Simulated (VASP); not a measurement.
# AlN in VASP: a series of runs, part 2 of 2

VASP 6.6.1.

### 4 Single point, PBE+D3(BJ) (the clean substrate in the cell of the map)

Contents of INCAR:

```
PREC = Accurate ; ENCUT = 520
EDIFF = 1E-6 ; ISMEAR = 0
SIGMA = 0.05 ; LREAL = F
LASPH = T ; NELM = 60
ALGO = Normal ; ISIF = 2
LWAVE = F ; LCHARG = T
LDIPOL = T ; IDIPOL = 3
DIPOL = 0.5 0.5 0.235 ; GGA = PE
IVDW = 12 ; LELF = T
LVHAR = T ; LVACPOTAV = T
NBANDS = 11
```

Contents of KPOINTS:

```
Automatic mesh
0
Gamma
  9 9 1
```

Contents of POSCAR:

```
AlN
1.0
    3.1214342925      0.0000000000      0.0000000000
   -1.5607171463      2.7032413935      0.0000000000
    0.0000000000      0.0000000000     17.0000000000
Al N
1 1
Direct
    0.3333333333      0.6666666667      0.2352941176
    0.6666666667      0.3333333333      0.2352941176
```

The run is started by

```console
$ cat potpaw_PBE.64/Al/POTCAR potpaw_PBE.64/N/POTCAR > POTCAR
$ mpirun -np 1 vasp_std > vasp.out
```

Wall time 62 s (1 thread of AMD EPYC 7R43 (Zen 3), shared host); peak memory 0.21 GiB.

Results (log left out):

| Quantity | Value |
| --- | --- |
| Free energy | -14.0537 eV |
| Band gap on the k mesh | 2.92 eV, indirect (least direct gap 3.63 eV) |
| Dispersion energy per atom | -0.093 eV |
| Ionisation potential of the upper face | 5.32 eV |

Levels at points of the mesh, in eV from the valence-band top:
| k point | band 1 | band 2 | band 3 | band 4 | band 5 | band 6 | band 7 | band 8 | band 9 |
| --- | --- | --- | --- | --- | --- | --- | --- | --- | --- |
| (0.00, 0.00, 0.00) | -13.70 | -2.27 | -0.71 | -0.71 | 2.92 | 4.91 | 5.34 | 6.45 | 6.71 |

### 5 Single point, PBE+D3(BJ)

This run uses another cell than the first one, of 128.72 Å³/atom, 1.090 times its volume.

Contents of INCAR:

```
PREC = Accurate
ENCUT = 520
EDIFF = 1E-6
ISMEAR = 0
SIGMA = 0.1
LREAL = F
LASPH = T
NELM = 100
ALGO = Normal
ISIF = 2
LWAVE = F
LCHARG = F
LDIPOL = T
IDIPOL = 3
DIPOL = 0.5 0.5 0.500
GGA = PE
IVDW = 12
NBANDS = 11
```

Contents of KPOINTS:

```
regular mesh
0
Gamma
  6 6 1
```

Contents of POSCAR:

```
AlN
1.0
    3.2583480477      0.0000000000      0.0000000000
   -1.6291740239      2.8218121837      0.0000000000
    0.0000000000      0.0000000000     28.0000000000
Al N
1 1
Direct
    0.3333333333      0.6666666667      0.5068571429
    0.6666666667      0.3333333333      0.4931428571
```

Potentials or basis: VASP PAW PBE potentials, release 64 (Al, N).

The run is started by

```console
$ cat potpaw_PBE.64/Al/POTCAR potpaw_PBE.64/N/POTCAR > POTCAR
$ mpirun -np 1 vasp_std > vasp.out
```

OUTCAR:

```text
PREC = Accurate
   ENCUT = 520
   EDIFF = 1E-6
   ISMEAR = 0
   LREAL = F
   LASPH = T
   NELM = 100
   ISIF = 2
   GGA = PE
   IVDW = 12
 IVDW          = 12

 ion  position               nearest neighbor table
   1  0.333  0.667  0.507-   2 1.92   2 1.92   2 1.92
   2  0.667  0.333  0.493-   1 1.92   1 1.92   1 1.92

  LATTYP: Found a hexagonal cell.
 ALAT       =     3.2583480477
 C/A-ratio  =     8.5933115769

  Lattice vectors:

 A1 = (   3.2583480477,   0.0000000000,   0.0000000000)
[... 270 lines left out ...]

 Edisp (eV)   -0.16823

 E8    (eV) :    -0.0694

  FORCE on cell =-STRESS in cart. coord.  units (eV):
  Direction    XX          YY          ZZ          XY          YZ          ZX
  --------------------------------------------------------------------------------------
  -------------------------------------------------------------------------------------
  Total      -4.32278    -4.32278    -0.91999     0.00000    -0.00000    -0.00000
  in kB     -26.90237   -26.90237    -5.72548     0.00000    -0.00000    -0.00000
  external pressure =      -19.84 kB  Pullay stress =        0.00 kB

 VOLUME and BASIS-vectors are now :
 -----------------------------------------------------------------------------
  energy-cutoff  :      520.00
  volume of cell :      257.44
      direct lattice vectors                 reciprocal lattice vectors
     3.258348048  0.000000000  0.000000000     0.306903985  0.177191098  0.000000000
    -1.629174024  2.821812184  0.000000000     0.000000000  0.354382197  0.000000000
     0.000000000  0.000000000 28.000000000     0.000000000  0.000000000  0.035714286

 POSITION                                       TOTAL-FORCE (eV/Angst)
 -----------------------------------------------------------------------------------
     -0.00000      1.88121     14.19200        -0.000000     -0.000000     -2.379140
      1.62917      0.94060     13.80800         0.000000      0.000000      2.379140
 -----------------------------------------------------------------------------------
    total drift:                                0.000000     -0.000000      0.000018

  FREE ENERGIE OF THE ION-ELECTRON SYSTEM (eV)
  ---------------------------------------------------
  free  energy   TOTEN  =       -13.4017790074 eV

  energy  without entropy=      -13.4017790073  energy(sigma->0) =      -13.40177901

 vacuum level on the upper side and lower side of the slab        -0.166         2.090
```

stdout:

```text
POSCAR found type information on POSCAR AlN
 POSCAR found :  2 types and       2 ions
 scaLAPACK will be used
 LDA part: xc-table for (Slater+PW92), standard interpolation
 POSCAR, INCAR and KPOINTS ok, starting setup
 FFT: planning ... GRIDC
 FFT: planning ... GRID_SOFT
 FFT: planning ... GRID
 WAVECAR not read
 entering main loop
```

It took 68 s on 1 thread of AMD EPYC 7R43 (Zen 3), shared host; peak memory 0.28 GiB.

Results:

| Item | Value |
| --- | --- |
| Free energy | -13.4018 eV |
| Largest force | 2.379 eV/Å |
| Band gap on the k mesh | 1.97 eV, indirect (least direct gap 2.46 eV) |
| Dispersion energy per atom | -0.084 eV |

Forces on the atoms (eV/Å):
```
Al   0.000  0.000 -2.379
N    0.000  0.000  2.379
```

Levels at points of the mesh, in eV from the valence-band top:
| k point | band 2 | band 3 | band 4 | band 5 | band 6 | band 7 |
| --- | --- | --- | --- | --- | --- | --- |
| (0.00, 0.00, 0.00) | -2.27 | -0.50 | -0.50 | 1.97 | 4.29 | 4.77 |
| (0.50, 0.00, 0.00) | -4.44 | -1.25 | -0.29 | 3.75 | 5.24 | 8.05 |

### 6 The runs side by side

```csv
cell,k mesh,smearing,gap on the mesh (eV)
"P-6m2, 118.13 Å³/atom",9 × 9 × 1,gaussian 0.02 eV,2.92
the clean substrate in the cell of the map,9 × 9 × 1,gaussian 0.05 eV,2.92
"P3m1, 128.72 Å³/atom",6 × 6 × 1,gaussian 0.1 eV,1.97
```

Alike in all rows: task single point; level PBE+D3(BJ); potentials or basis VASP PAW PBE potentials, release 64 (Al, N); no spin polarisation; cutoff (eV) 520.

Total energies depend on the potentials used, so only differences within one code and one set of settings carry meaning.
